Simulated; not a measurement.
# linear Mo chain, moments started antiparallel: period, moment and channels by functional, part 2 of 4

How many channels does the linear Mo chain, moments started antiparallel carry, and how sure is the answer?

DFT PBE, plane waves, PAW; relaxation of a chain's period (the session's first sound run).

So far, absolute moment (μB): step 2 (relaxation of atoms and period, level PBE, cutoff 420 eV) 5.75.

**3. The perfect wire, level PBE, cutoff 420 eV**

This step: DFT PBE, plane waves, PAW; channels and complex bands of a perfect chain.

At the relaxed period the Bloch states of the perfect chain are found at each energy: those that move forward count the open channels, and those that decay describe how a disturbance dies away inside the wire itself. An energy step of 0.035 eV is under the 0.039 eV that the program asks for its thermal average at 300 K.

input.yaml reads:

```yaml
crystal:
  lattice:
    - [7.5, 0.0, 0.0]
    - [0.0, 7.5, 0.0]
    - [0.0, 0.0, 4.6703168113]
  atoms:
    - { symbol: Mo, position: [0.5, 0.5, 0.0], spin: 1.75 }
    - { symbol: Mo, position: [0.5, 0.5, 0.5], spin: -1.75 }
magnetization:
  spin_polarized: true
kpoints:
  mp_grid: { grid: [1, 1, 18] }
  band_path: { path: ["Γ", Z], npoints: 60 }
scf:
  occupations: { method: fermi_dirac, width: 0.05 }
hamiltonian:
  xc: pbe
output:
  transmission:
    e_range: [-2, 2]
    de: 0.035
    kmesh: [1, 1]
    reduced_basis: true
    leads: [[0, 0]]
  dos: { projected: true, e_range: [-6, 4] }
  write_potential: true
  write_density: true
  volumetric_format: npy
  elf: true
```

The run is started by

```
dft run input.yaml --threads 4 --pin off --max-ram 8192MiB --backend cpu --events-out ev --progress --plain --runs-dir out
```

Numbers of over 12 decimals in the logs are rounded to 6 here.

What it wrote:

```text
[...]
Crystal: 2 atoms, lattice volume = 262.705 Å³
Basis set: ecut = 420 eV, 5135 PW (Γ)
Bands: 20, of which v1, the nominal top of the filled ones, is band 14 counted from 1 (13 counted from 0)
Symmetry: 16 space group operations
[...]
k-points: 10 of 18
[...]
Starting moments: Σ|m| = 3.5 μB on 2 of 2 sites
[...]
SCF iter   1: F=—  HF=-9903.264698 eV  |F-HF|=—  |Δ(HF+E_count)|=         —  Δρ=1.21e-2 (↑1.21e-2 ↓1.21e-2)  dr2=9.14e-1  dr2_m=1.47e-1  M=0.000 μB ∫|m|=3.855 μB  β_m=0.30  ethr=3.10e-3  ⟨swp⟩=5.9  Hψ=903  notcnv=0
[...]
spin=Collinear: LDOS preconditioning applied to the charge; magnetization (m = ρ↑ − ρ↓) channel mixes plain (no charge-response kernel on spin).
SCF iter   2: F=—  HF=-9903.227683 eV  |F-HF|=—  |Δ(HF+E_count)|=   3.70e-2  Δρ=1.13e-2 (↑1.13e-2 ↓1.13e-2)  dr2=4.57e-1  dr2_m=1.95e-1  M=0.000 μB ∫|m|=4.435 μB  β_m=0.58  ethr=3.10e-3  ⟨swp⟩=1.5  Hψ=285  notcnv=0
[...]
SCF iter  10: F=-9903.331160 eV  HF=-9903.331160 eV  |F-HF|=2.24e-9  |Δ(HF+E_count)|=   1.94e-8  Δρ=7.77e-7 (↑7.77e-7 ↓7.77e-7)  dr2=1.86e-9  dr2_m=1.20e-9  M=0.000 μB ∫|m|=5.713 μB  ethr=5.78e-11  ⟨swp⟩=4.3  Hψ=617  notcnv=0
SCF 1 converged in 10 iterations: F = -9903.331160 eV  dr2 = 1.86e-9
[...]
transmission: 12 of 72 steps passed
transmission: 18 of 72 steps passed
[...]
transmission: 72 of 72 steps passed
WARN: The output density's exchange-correlation potential varies sharply where the density is thin. Do not read a vacuum level from v_tot or v_xc, or from such a field of the output density. On a cell that repeats whose density bears no net charge and no dipole along the vacuum's axis use v_es (v_loc + v_h of the components); under efield.dipole_correction with no amplitude use v_es + v_field, which holds any externa [...]
NSCF: frozen V_eff on 61 k-points
SCF converged after 10 iterations
Magnetization: 0.0000 μB (14.0000 up, 14.0000 down)
Absolute magnetization: 5.7128 μB (∫|ρ↑−ρ↓|, with the PAW one-centre terms)
[...]
Per-site moments (μB) at R_I (Å): [(1.736625, 0.963253), (-1.736625, 0.963253)]
Free energy (F): -9903.331160 eV
[...]
Internal energy: -9903.312097 eV  (E = F + TS)
E sigma→0 (E₀):  -9903.321629 eV
Entropy (-TS):   -0.019063 eV (-9.531 meV/atom)
Fermi energy:    -1.344705 eV
[...]
--- Band table (eV; the first three rows and the last of 20) ---
  k-point 0 ↑: bands = [... 10 lower, -4.2157, -2.7148, -2.2590, -2.2423, 0.6767, 0.7036, 0.9848, 0.9848, ... 2 higher]
  k-point 1 ↑: bands = [... 10 lower, -4.1863, -2.6980, -2.2518, -2.2353, 0.6629, 0.6899, 0.9496, 0.9496, ... 2 higher]
  k-point 2 ↑: bands = [... 10 lower, -4.0985, -2.6478, -2.2306, -2.2147, 0.6230, 0.6501, 0.8376, 0.8376, ... 2 higher]
  k-point 9 ↓: bands = [... 10 lower, -2.0161, -1.9775, -1.9710, -1.3804, -1.3804, -0.8817, -0.3895, -0.1807, ... 2 higher]
--- Transmission ---
  basis      : 497 plane waves across, 6 finite elements along
  points     : 1, standing for a mesh of 1 x 1
  filling    : by the input's occupations and mesh, since the crystals that have channels conduct as metals do. If one of these is a semiconductor, that mesh has misplaced its level
  energies   : 115 from -2.000000 to 1.990000 eV about the Fermi level, 0.035000 eV apart; the leads are filled to 0.000000 eV, and channels, transmission and decay are at -0.005000 eV
  crystal 0  : Mo2, at the sites [0, 0], period 4.6703 Å: whole cells are its period
    offset         : up to 0.0000 Å between an atom of the period and one for which it stands
    filled         : 10.6 meV under the level at which it is neutral
    channels       : 3.000000e0 up, 3.000000e0 down
    conductance    : 3.5801e14 S/m² at 300 K; may be off by some 0.0 % by where its bands' edges are placed, 4.4 % from the distance to neutral
```

The job ended after 26 s (4 threads of Arm Neoverse V2, shared host; peak memory 0.62 GiB).

Numbers from this step:

* energy at zero smearing: -9903.3216 eV
* absolute moment: 5.713 μB
* channels at the energy nearest the Fermi level, spin up: 3
* channels at the energy nearest the Fermi level, spin down: 3
* conductance of the lead as this run defines it: 2.599 G₀
* band gap: 0 eV

Table of open channels of the lead by energy, zero at the Fermi level:

| energy (eV) | spin up | spin down |
| --- | --- | --- |
| -2.000 | 3 | 3 |
| -1.790 | 3 | 3 |
| -1.615 | 3 | 3 |
| -1.405 | 3 | 3 |
| -1.195 | 4 | 4 |
| -0.985 | 2 | 2 |
| -0.810 | 4 | 4 |
| -0.600 | 1 | 1 |
| -0.390 | 1 | 1 |
| -0.215 | 1 | 1 |
| -0.005 | 3 | 3 |
| 0.205 | 3 | 3 |
| 0.415 | 3 | 3 |
| 0.590 | 2 | 2 |
| 0.800 | 2 | 2 |
| 1.010 | 3 | 3 |
| 1.185 | 4 | 4 |
| 1.395 | 4 | 4 |
| 1.605 | 6 | 6 |
| 1.815 | 6 | 6 |

Spin up; the slowest values at each energy, most degenerate partners merged, listed up to 1.5 1/Å. The Im kz of the slowest decaying states by energy, zero at the Fermi level:

```
energy (eV)  decay 1 (Å⁻¹)  decay 2 (Å⁻¹)  decay 3 (Å⁻¹)  decay 4 (Å⁻¹)
     -2.000          0.449          0.751          0.763           1.22
     -1.790          0.368          0.688          0.701           1.20
     -1.615          0.283          0.628          0.641           1.18
     -1.405          0.108          0.542          0.556           1.16
     -1.195          0.426          0.443           1.13           1.21
     -0.985         0.0601          0.227          0.254           1.11
     -0.810         0.0822           1.08           1.16           1.31
     -0.600         0.0677         0.0900          0.120          0.130
     -0.390         0.0836          0.135          0.306          0.309
     -0.215         0.0658          0.163          0.364          0.368
     -0.005          0.179          0.399          0.405          0.977
      0.205          0.181          0.414          0.421          0.948
      0.415          0.169          0.415          0.423          0.917
      0.590         0.0238          0.150          0.406          0.415
      0.800         0.0293          0.109          0.385          0.394
      1.010         0.0315          0.348          0.359          0.822
      1.185          0.300          0.314          0.792          0.905
      1.395          0.202          0.225          0.753          0.873
      1.605          0.712          0.840           1.02           1.23
      1.815          0.668          0.806          0.992           1.21
```

Spin down; the slowest values at each energy, most degenerate partners merged, listed up to 1.5 1/Å. Im kz of the slowest decaying states against energy, zero at the Fermi level:

```csv
energy (eV),decay 1 (Å⁻¹),decay 2 (Å⁻¹),decay 3 (Å⁻¹),decay 4 (Å⁻¹)
-2.0000,0.449,0.751,0.763,1.22
-1.7550,0.353,0.677,0.689,1.20
-1.5100,0.215,0.587,0.601,1.17
-1.2650,0.470,0.485,1.14,1.22
-0.9850,0.0601,0.227,0.254,1.11
-0.7400,0.0865,1.07,1.16,1.31
-0.4950,0.0885,0.108,0.247,0.247
-0.2500,0.0706,0.159,0.355,0.359
-0.0050,0.179,0.399,0.405,0.977
0.2400,0.180,0.415,0.422,0.942
0.4850,0.0109,0.163,0.413,0.421
0.7650,0.0295,0.117,0.389,0.398
1.0100,0.0315,0.348,0.359,0.822
1.2550,0.274,0.290,0.779,0.895
1.5000,0.0990,0.143,0.733,0.857
1.7450,0.683,0.818,1.00,1.22
```

The electronic bands at the labelled points (eV, zero at the Fermi level):

```csv
point,up 13,up 14,up 15,up 16,down 13,down 14,down 15,down 16
Γ,-0.91,-0.90,2.02,2.05,-0.91,-0.90,2.02,2.05
halfway,-0.79,-0.77,1.51,1.51,-0.79,-0.77,1.51,1.51
Z,-0.63,-0.04,-0.04,0.46,-0.63,-0.04,-0.04,0.46
```

Spin density in the ca plane at fractional y = 0.500, with atoms of Mo within 0.2 Å of it.

Values in e/Å³, 22 rows by 14 columns, each cell a mean:
```
 0.00  0.00  0.00  0.00  0.00  0.00  0.00  0.00  0.00  0.00  0.00  0.00  0.00  0.00
 0.00  0.00  0.00  0.00  0.00  0.00  0.00  0.00  0.00  0.00  0.00  0.00  0.00  0.00
 0.00  0.00  0.00  0.00  0.00  0.00  0.00  0.00  0.00  0.00  0.00  0.00  0.00  0.00
 0.00  0.00  0.00  0.00  0.00  0.00  0.00  0.00  0.00  0.00  0.00  0.00  0.00  0.00
 0.01  0.01  0.01  0.00  0.00 -0.01 -0.01 -0.01 -0.01 -0.01  0.00  0.00  0.01  0.01
 0.03  0.02  0.01  0.00 -0.01 -0.02 -0.03 -0.03 -0.02 -0.01  0.00  0.01  0.02  0.03
 0.07  0.06  0.03  0.01 -0.02 -0.04 -0.07 -0.07 -0.06 -0.03 -0.01  0.02  0.04  0.07
 0.21  0.15  0.07  0.01 -0.04 -0.10 -0.18 -0.21 -0.15 -0.07 -0.01  0.04  0.10  0.18
 0.53  0.33  0.14  0.02 -0.06 -0.21 -0.43 -0.53 -0.33 -0.14 -0.02  0.06  0.21  0.43
 0.59  0.43  0.21  0.04 -0.10 -0.29 -0.51 -0.59 -0.43 -0.21 -0.04  0.10  0.29  0.51
 0.56  0.43  0.26  0.05 -0.13 -0.34 -0.49 -0.56 -0.43 -0.26 -0.05  0.13  0.34  0.49
 0.56  0.43  0.23  0.04 -0.11 -0.32 -0.49 -0.56 -0.43 -0.23 -0.04  0.11  0.32  0.49
 0.60  0.39  0.17  0.03 -0.08 -0.25 -0.50 -0.60 -0.39 -0.17 -0.03  0.08  0.25  0.50
 0.33  0.22  0.10  0.02 -0.05 -0.14 -0.28 -0.33 -0.22 -0.10 -0.02  0.05  0.14  0.28
 0.12  0.09  0.05  0.01 -0.02 -0.06 -0.10 -0.12 -0.09 -0.05 -0.01  0.02  0.06  0.10
 0.04  0.03  0.02  0.00 -0.01 -0.03 -0.04 -0.04 -0.03 -0.02  0.00  0.01  0.03  0.04
 0.02  0.01  0.01  0.00  0.00 -0.01 -0.02 -0.02 -0.01 -0.01  0.00  0.00  0.01  0.02
 0.01  0.01  0.00  0.00  0.00  0.00 -0.01 -0.01 -0.01  0.00  0.00  0.00  0.00  0.01
 0.00  0.00  0.00  0.00  0.00  0.00  0.00  0.00  0.00  0.00  0.00  0.00  0.00  0.00
 0.00  0.00  0.00  0.00  0.00  0.00  0.00  0.00  0.00  0.00  0.00  0.00  0.00  0.00
 0.00  0.00  0.00  0.00  0.00  0.00  0.00  0.00  0.00  0.00  0.00  0.00  0.00  0.00
 0.00  0.00  0.00  0.00  0.00  0.00  0.00  0.00  0.00  0.00  0.00  0.00  0.00  0.00
```
Columns run along c (4.7 Å), rows up along a (7.5 Å). Atoms in or near the plane, at fractional coordinates: Mo at (0.00, 0.50), Mo at (0.50, 0.50).

Valence density in the ca plane at fractional y = 0.500, with atoms of Mo within 0.2 Å of it. It is the smooth field of the valence electrons, not physical close to the nuclei.

Ten even steps from '0' (0.0 e/Å³) to '9' (6.5 e/Å³), each cell a mean:
```
00000000000000
00000000000000
00000000000000
00000000000000
00000000000000
00000000000000
00000000000000
00000000000000
32000123200012
86201378620137
98311599831159
97311489731148
53100245310024
10000011000001
00000000000000
00000000000000
00000000000000
00000000000000
00000000000000
00000000000000
00000000000000
00000000000000
```
Columns run along c (4.7 Å), rows up along a (7.5 Å). Atoms in or near the plane, at fractional coordinates: Mo at (0.00, 0.50), Mo at (0.50, 0.50).

ELF in the ca plane at fractional y = 0.500, with atoms of Mo within 0.2 Å of it. It is the smooth field of the valence electrons, not physical close to the nuclei.

Values, 22 rows by 14 columns, each cell a mean:
```
0.09 0.08 0.06 0.05 0.05 0.07 0.08 0.09 0.08 0.06 0.05 0.05 0.07 0.08
0.11 0.11 0.10 0.09 0.09 0.10 0.11 0.11 0.11 0.10 0.09 0.09 0.10 0.11
0.14 0.15 0.15 0.16 0.16 0.15 0.14 0.14 0.15 0.15 0.16 0.16 0.15 0.14
0.19 0.21 0.23 0.25 0.24 0.22 0.20 0.19 0.21 0.23 0.25 0.24 0.22 0.20
0.24 0.26 0.30 0.35 0.33 0.29 0.25 0.24 0.26 0.30 0.35 0.33 0.29 0.25
0.25 0.28 0.34 0.40 0.38 0.31 0.27 0.25 0.28 0.34 0.40 0.38 0.31 0.27
0.25 0.26 0.32 0.42 0.38 0.29 0.25 0.25 0.26 0.32 0.42 0.38 0.29 0.25
0.35 0.29 0.28 0.37 0.33 0.27 0.31 0.35 0.29 0.28 0.37 0.33 0.27 0.31
0.65 0.52 0.34 0.33 0.31 0.40 0.59 0.65 0.52 0.34 0.33 0.31 0.40 0.59
0.68 0.68 0.50 0.31 0.36 0.60 0.70 0.68 0.68 0.50 0.31 0.36 0.60 0.70
0.40 0.65 0.59 0.32 0.42 0.67 0.56 0.40 0.65 0.59 0.32 0.42 0.67 0.56
0.57 0.68 0.55 0.31 0.39 0.64 0.65 0.57 0.68 0.55 0.31 0.39 0.64 0.65
0.71 0.61 0.40 0.31 0.32 0.49 0.67 0.71 0.61 0.40 0.31 0.32 0.49 0.67
0.47 0.37 0.28 0.35 0.31 0.30 0.42 0.47 0.37 0.28 0.35 0.31 0.30 0.42
0.26 0.25 0.30 0.40 0.36 0.27 0.26 0.26 0.25 0.30 0.40 0.36 0.27 0.26
0.25 0.28 0.34 0.42 0.39 0.31 0.26 0.25 0.28 0.34 0.42 0.39 0.31 0.26
0.25 0.27 0.33 0.37 0.36 0.30 0.26 0.25 0.27 0.33 0.37 0.36 0.30 0.26
0.21 0.23 0.26 0.29 0.28 0.25 0.22 0.21 0.23 0.26 0.29 0.28 0.25 0.22
0.16 0.17 0.18 0.19 0.19 0.18 0.16 0.16 0.17 0.18 0.19 0.19 0.18 0.16
0.12 0.12 0.12 0.12 0.12 0.12 0.12 0.12 0.12 0.12 0.12 0.12 0.12 0.12
0.10 0.09 0.07 0.06 0.07 0.08 0.09 0.10 0.09 0.07 0.06 0.07 0.08 0.09
0.08 0.07 0.05 0.04 0.05 0.06 0.08 0.08 0.07 0.05 0.04 0.05 0.06 0.08
```
Columns run along c (4.7 Å), rows up along a (7.5 Å). Atoms in or near the plane, at fractional coordinates: Mo at (0.00, 0.50), Mo at (0.50, 0.50).

By hand: the program gives 3.5801 × 10^14 S/m² over the cell's cross-section of 56.25 Å² = 5.625 × 10^-19 m², so one cell conducts 2.014 × 10^-4 S. Divided by G0 = 2e²/h = 7.748 × 10^-5 S this is 2.60 G0, a resistance of 4.97 kΩ.

At the computed energy nearest the Fermi level there are 3 spin-up and 3 spin-down channels, and the thermal average gives 2.60 G₀.

**4. The relaxed wire, cutoff 500 eV**

This step: DFT r2SCAN, plane waves, PAW; relaxation of a chain's period.

The relaxation is repeated under another functional. r2SCAN also reads the kinetic-energy density; it often gives larger moments and wider gaps than PBE, at a higher cost. Against the first PBE run of this kind, the cutoff is 500 eV against 420.

input.yaml, the sections that differ from step 3:

```yaml
crystal:
  lattice:
    - [7.5, 0.0, 0.0]
    - [0.0, 7.5, 0.0]
    - [0.0, 0.0, 5.852]
  atoms:
    - { symbol: Mo, position: [0.5, 0.5, 0.0], spin: 3.0 }
    - { symbol: Mo, position: [0.5, 0.5, 0.5], spin: -3.0 }
kpoints:
  mp_grid: { grid: [1, 1, 14] }
hamiltonian:
  xc: r2scan
relax:
  cell: { fix: [a, b, alpha, beta, gamma] }
  max_steps: 60
# magnetization, scf: as in step 3
# output: removed
```

What it wrote:

```text
[...]
Crystal: 2 atoms, lattice volume = 329.175 Å³
Basis set: ecut = 500 eV, 8413 PW (Γ), exchange–correlation on 240×240×180 points (64 copies of the dense FFT grid, shifted against one another)
Bands: 21, of which v1, the nominal top of the filled ones, is band 14 counted from 1 (13 counted from 0)
Symmetry: 16 space group operations
[...]
0.000000      -0.292883       0.000000
        0.000000       0.000000      -0.005578
  P = ⅓ Tr σ = -0.1971 GPa (-1.971 kbar)
--- Relaxed structure (6 steps of the walk, 6 accepted, 1 SCFs on fresh bases) ---
[...]
cell:  # Å, volume = 275.1629 Å³
    - [7.5, 0.0, 0.0]
    - [0.0, 7.5, 0.0]
    - [0.0, 0.0, 4.891785]
  atoms:
    - { symbol: Mo, position: [0.5, 0.5, 0.0] }
    - { symbol: Mo, position: [0.5, 0.5, 0.5] }
[key lines of the parts left out:]
SCF converged after 8 iterations
Magnetization: 0.0000 μB (14.0000 up, 14.0000 down)
Free energy (F): -9926.758153 eV
Fermi energy:    -1.217193 eV
```

It took 40 s on 4 threads; peak memory 1.3 GiB; 2.6 min of CPU time.

Relaxation path:

```csv
step,energy less that of the first step (eV),largest force component (eV/Å),pressure (GPa),volume (Å³)
1,0.0000,0.0000,-1.05,329.17
2,-0.2711,0.0000,-1.06,313.13
3,-0.5241,0.0000,-0.93,297.08
4,-0.6949,0.0000,-0.49,281.03
5,-0.7128,0.0000,-0.18,274.86
6,-0.7128,0.0000,-0.19,275.16
7*,-0.7111,0.0000,-0.20,275.16
```

Relaxation steps marked * repeat the geometry before them on a plane-wave basis chosen anew for their cell, so energy and pressure can jump there.

Forces are held to the 16 operations that the run works with; a distortion that breaks them can't arise in this run.

```csv
cell as run,before,after,change
c (Å),5.852,4.892,-16.4 %
```

The relaxed structure:

```xyz
2
Lattice="7.5000 0.0000 0.0000 0.0000 7.5000 0.0000 0.0000 0.0000 4.8918" Properties=species:S:1:pos:R:3
Mo    3.7500    3.7500    0.0000
Mo    3.7500    3.7500    2.4459
```

The cell's length comes to 4.892 Å, +4.7 % against the first run, with an absolute moment of 7.62 μB a cell. That is -16 % against the start, more than a small adjustment.

**5. Bands of the perfect wire, level r2SCAN, cutoff 500 eV**

This step: DFT r2SCAN, plane waves, PAW; channels and complex bands of a perfect chain.

The channels are counted again under r2SCAN, at the period that it gave. Its window is narrower, to save time.

input.yaml reads:

```yaml
crystal:
  lattice:
    - [7.5, 0.0, 0.0]
    - [0.0, 7.5, 0.0]
    - [0.0, 0.0, 4.8917852054]
  atoms:
    - { symbol: Mo, position: [0.5, 0.5, 0.0], spin: 2.47 }
    - { symbol: Mo, position: [0.5, 0.5, 0.5], spin: -2.47 }
magnetization:
  spin_polarized: true
kpoints:
  mp_grid: { grid: [1, 1, 17] }
  band_path: { path: ["Γ", Z], npoints: 60 }
scf:
  occupations: { method: fermi_dirac, width: 0.05 }
hamiltonian:
  xc: r2scan
output:
  transmission:
    e_range: [-0.7, 0.7]
    de: 0.035
    kmesh: [1, 1]
    reduced_basis: true
    leads: [[0, 0]]
  dos: { projected: true, e_range: [-6, 4] }
```

What it wrote:

```text
[...]
Crystal: 2 atoms, lattice volume = 275.163 Å³
Basis set: ecut = 500 eV, 6977 PW (Γ), exchange–correlation on 240×240×144 points (64 copies of the dense FFT grid, shifted against one another)
Bands: 21, of which v1, the nominal top of the filled ones, is band 14 counted from 1 (13 counted from 0)
Symmetry: 16 space group operations
[...]
k-points: 9 of 17
[...]
filling    : by a second SCF (3 iterations) under fermi_dirac of width 0.025852 eV on a mesh of 1 x 1 x 56, whose Fermi level is -1.214476 eV
[...]
crystal 0  : Mo2, at the sites [0, 0], period 4.8918 Å: whole cells are its period
[...]
filled         : 0.1 meV over the level at which it is neutral
    channels       : 0.000000e0 up, 0.000000e0 down
[...]
slowest decay  : 0.0630 /Å at (0.0000, 0.0000)
[key lines of the parts left out:]
SCF converged after 14 iterations
Magnetization: 0.0000 μB (14.0000 up, 14.0000 down)
Free energy (F): -9926.758749 eV
Fermi energy:    -1.250683 eV
```

Elapsed: 2.5 min, on 4 threads; peak memory 1.2 GiB; 8.6 min of CPU time.

At the computed energy nearest the Fermi level there are 0 spin-up and 0 spin-down channels, and the thermal average gives 8.6e-9 G₀; the gap is 1.02 eV.

(Part 2 of 4 ends here.)

[Logs are printed without paths, hosts, clocks, repeated set-up lines and the standing remarks that a program may print on its own settings, such as how far it seeks lower states.]

[Hosts, paths, dates, database ids (printed as entryN), source tags and the programs' standing remarks are cut or masked in the printed files.]
